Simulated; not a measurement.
A plane-wave DFT run (scalar-relativistic PAW potentials unless the input names others): input and command.

```yaml
crystal:
  lattice:
    - [3.5879207766, 0.0, 0.0]
    - [-1.7939603883, 3.1072305393, 0.0]
    - [0.0, 0.0, 32.0]
  atoms:
    - { symbol: Ge, position: [0.0, 0.0, 0.5] }
    - { symbol: Se, position: [0.3333333333, 0.6666666667, 0.5474869106] }
    - { symbol: Se, position: [0.6666666667, 0.3333333333, 0.4525130894] }
  periodic: [true, true, false]
basis:
  ecutwfc: 420
  xc_grid: 1
kpoints:
  mp_grid: { grid: [12, 12, 1] }
hamiltonian:
  xc: pbe
  dispersion: d3bj
scf:
  occupations: { method: gaussian, width: 0.1 }
output:
  forces: true
  eigenvalues: true
  stress: true
```

```bash
dft run input.yaml --threads 1 --pin off --max-ram 2560MiB --backend cpu --events-out ev --progress --plain --runs-dir out
```

Abridged log:
```
Basis set: ecut = 420 eV, 6881 PW (Γ)
Bands: 28, of which v1, the nominal top of the filled ones, is band 23 counted from 1 (22 counted from 0)
Symmetry: 12 space group operations
k-points: 19 of 144
SCF iter   1: F=—  HF=-15234.275812 eV  |F-HF|=—  |Δ(HF+E_count)|=         —  Δρ=9.83e-4  dr2=1.13e-2  ethr=1.77e-3  ⟨swp⟩=12.9  Hψ=3272  notcnv=0
SCF iter   2: F=—  HF=-15234.276917 eV  |F-HF|=—  |Δ(HF+E_count)|=   1.11e-3  Δρ=8.85e-4  dr2=1.11e-2  ethr=2.45e-5  ⟨swp⟩=4.2  Hψ=1562  notcnv=0  defer=16
SCF iter   3: F=—  HF=-15234.274243 eV  |F-HF|=—  |Δ(HF+E_count)|=   2.67e-3  Δρ=1.42e-4  dr2=7.91e-5  ethr=2.42e-5  ⟨swp⟩=2.7  Hψ=843  notcnv=0  defer=16
SCF iter   4: F=—  HF=-15234.274287 eV  |F-HF|=—  |Δ(HF+E_count)|=   4.45e-5  Δρ=3.44e-5  dr2=3.85e-6  ethr=1.72e-7  ⟨swp⟩=3.2  Hψ=992  notcnv=0  defer=16
SCF iter   5: F=—  HF=-15234.274290 eV  |F-HF|=—  |Δ(HF+E_count)|=   2.60e-6  Δρ=2.07e-5  dr2=1.48e-6  ethr=8.37e-9  ⟨swp⟩=2.9  Hψ=1116  notcnv=0  defer=16
SCF iter   6: F=-15234.274288 eV  HF=-15234.274289 eV  |F-HF|=7.16e-8  |Δ(HF+E_count)|=   1.12e-6  Δρ=4.43e-6  dr2=7.58e-8  ethr=2.17e-10  ⟨swp⟩=13.5  Hψ=3543  notcnv=0
SCF 1 converged in 6 iterations: F = -15234.274288 eV  dr2 = 7.58e-8
SCF converged after 6 iterations
Free energy (F): -15234.274288 eV
Harris-Foulkes:  -15234.274289 eV  (|F-HF|=7.16e-8)
Internal energy: -15234.267507 eV  (E = F + TS)
E sigma→0 (E₀):  -15234.270898 eV
Entropy (-TS):   -0.006781 eV (-2.260 meV/atom)
Fermi energy:    -5.516037 eV
  E_disp       = -0.763000  (pairwise vdW)
--- Forces (eV/Å), atoms counted from 1 ---
  atom   1  Ge     0.00000000     0.00000000     0.00000000
  atom   2  Se     0.00000000     0.00000000     0.00080403
  atom   3  Se     0.00000000     0.00000000    -0.00080403
--- 2D stress c σ (N/m, compression-positive) ---
        0.003371       0.000000       0.000000
        0.000000       0.003371       0.000000
        0.000000       0.000000       0.000000
  P = ½ c Tr σ = 0.0034 N/m
  ° read free of the cell's end (the report's vacuum.weakly_bound_levels)
```

Apart from outputs and empty bands, the input differs from a reference run on usual settings in basis.xc_grid: not typed → 1. The reference, at the same geometry, gave largest force 0.000 eV/Å, no gap on the mesh. This run converged in 6 SCF iterations with an energy at zero smearing 0.01 meV/atom below the reference's, largest force 0.001 eV/Å, no gap on the mesh.

Time: 44 s on 1 thread of Intel(R) Xeon(R) Processor @ 2.50GHz (Skylake/Cascade Lake), with other jobs on the host, peak memory 0.56 GiB.